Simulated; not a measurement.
An input:

```yaml
crystal:
  lattice:
    - [3.9281916904, 0.0, 0.0]
    - [-1.9640958452, 3.4019137948, 0.0]
    - [0.0, 0.0, 12.7719848841]
  atoms:
    - { symbol: Na, position: [0.0, 0.0, 1.0] }
    - { symbol: Na, position: [0.0, 0.0, 0.5] }
    - { symbol: Na, position: [0.3333333333, 0.6666666667, 0.25] }
    - { symbol: Na, position: [0.6666666667, 0.3333333333, 0.75] }
hamiltonian:
  xc: rpbe
  pseudopotentials:
    kind: paw
    paw:
      Na: "pseudopotentials/Na.paw"
basis:
  ecutwfc: 420
  fft_grid_basis: typed
kpoints:
  mp_grid: { grid: [11, 11, 3], shift: [0, 0, 0] }
magnetization:
  spin_polarized: false
scf:
  occupations: { method: fermi_dirac, width: 0.1 }
  lower_state_search: "off"
output:
  stress: true
```

and its output:

```
Engine: dft, x86_64-unknown-linux-gnu
Pseudopotentials: kind: paw
Pseudopotential: Na, paw, valence charge 9, recommended cutoff 420 eV (normal) 
Functional definition: RPBE
  parameter kappa = 0.804
  parameter beta = 0.06672455060314922
  exchange = rpbe_x(kappa = kappa, mu = beta*pi^2/3)
  correlation = pbe_c(beta = beta)
Crystal: 4 atoms, lattice volume = 170.677 Å³
Basis set: ecut = 420 eV, 3367 PW (Γ)
Bands: 22, of which v1, the nominal top of the filled ones, is band 18 counted from 1 (17 counted from 0)
Symmetry: 24 space group operations
Space group: P63/mmc (ITA 194), of the structure as read, at distance tolerance 5.5e-5 Å
k-points: 32 of 363
Non-local potential: Na, projectors of the file, l = 0: 3, l = 1: 2, l = 2: 1
PAW form: soft (Blöchl's): semilocal exchange-correlation on the pseudo side does not see the compensation charge
PAW frozen core: Na, regenerated for the run's functional, and the local potential with it (the file was generated under x = pbe(κ = 0.804, μ = 0.2195149727645171), c = pbe(β = 0.06672455060314922))
PAW one-centre angular grid: Na, 110 points (default); XC on 64 Gauss nodes
Initial density: superposition of atomic densities (neutral atoms: chi_scale 0, normalization atom), corrected by the library's trained network
Initial wavefunctions: pseudopotential atomic-orbital guess
Functional: x = rpbe, c = pbe(β = 0.06672455060314922)
SCF iter   1: F=—  HF=-5956.432772 eV  |F-HF|=—  |Δ(HF+E_count)|=         —  Δρ=2.04e-3  dr2=3.57e-3  ethr=1.77e-3  ⟨swp⟩=4.6  Hψ=2828  notcnv=0
SCF iter   2: F=—  HF=-5956.430588 eV  |F-HF|=—  |Δ(HF+E_count)|=   2.18e-3  Δρ=5.47e-4  dr2=5.34e-4  ethr=9.91e-6  ⟨swp⟩=2.0  Hψ=1494  notcnv=0
SCF iter   3: F=—  HF=-5956.430835 eV  |F-HF|=—  |Δ(HF+E_count)|=   2.48e-4  Δρ=2.83e-4  dr2=1.99e-4  ethr=1.48e-6  ⟨swp⟩=1.0  Hψ=704  notcnv=0
SCF iter   4: F=—  HF=-5956.430933 eV  |F-HF|=—  |Δ(HF+E_count)|=   9.74e-5  Δρ=7.00e-5  dr2=1.45e-5  ethr=5.53e-7  ⟨swp⟩=1.8  Hψ=775  notcnv=0
SCF iter   5: F=—  HF=-5956.430931 eV  |F-HF|=—  |Δ(HF+E_count)|=   1.66e-6  Δρ=1.59e-5  dr2=2.72e-7  ethr=4.04e-8  ⟨swp⟩=2.5  Hψ=1271  notcnv=0
SCF iter   6: F=-5956.430931 eV  HF=-5956.430931 eV  |F-HF|=2.03e-8  |Δ(HF+E_count)|=   2.33e-7  Δρ=3.21e-6  dr2=2.62e-8  ethr=2.78e-10  ⟨swp⟩=3.8  Hψ=2086  notcnv=0
SCF 1 converged in 6 iterations: F = -5956.430931 eV  dr2 = 2.62e-8
SCF converged after 6 iterations
Free energy (F): -5956.430931 eV
Harris-Foulkes:  -5956.430931 eV  (|F-HF|=2.03e-8)
Internal energy: -5956.355195 eV  (E = F + TS)
E sigma→0 (E₀):  -5956.393063 eV
Entropy (-TS):   -0.075736 eV (-18.934 meV/atom)
Fermi energy:    1.292326 eV
--- Per-component energies (eV) ---
  E_band       = -984.625115
  E_kinetic    = 479.817955
  E_local      = -5932.560388  (includes V_loc(G=0)·N_el)
  E_nonlocal   = 458.677179
  E_hartree    = 2181.772301
  E_xc         = -154.282610
  E_vxc        = -196.813561  (∫ρ·V_xc dr)
  E_paw        = -1061.600809  (= ΣΔE_a)
  E_vpaw       = -157.287192  (= ΣTr[D̂ρ^β])
  E_aug_tail   = -0.000151  (compensation charges beyond the density's cutoff)
  E_ewald      = -1928.078596
  E_core_change = -0.100074  (= ΣΔE_core)
  E_smearing   = -0.075736  (= −TS)
  E_closure    = -0.000000  (closes the sum)
  Σ components = -5956.430931   (vs F -5956.430931, Δ=0.00e0)
--- Stress (GPa, compression-positive) ---
       -0.493391       0.000000      -0.000000
        0.000000      -0.493391      -0.000000
       -0.000000      -0.000000      -0.346961
  P = ⅓ Tr σ = -0.4446 GPa (-4.446 kbar)
```

The RPBE equation of state behind this (4 atoms in its input) needed 1.2 s of wall time on 2 threads (processor not recorded). The program was a development build.
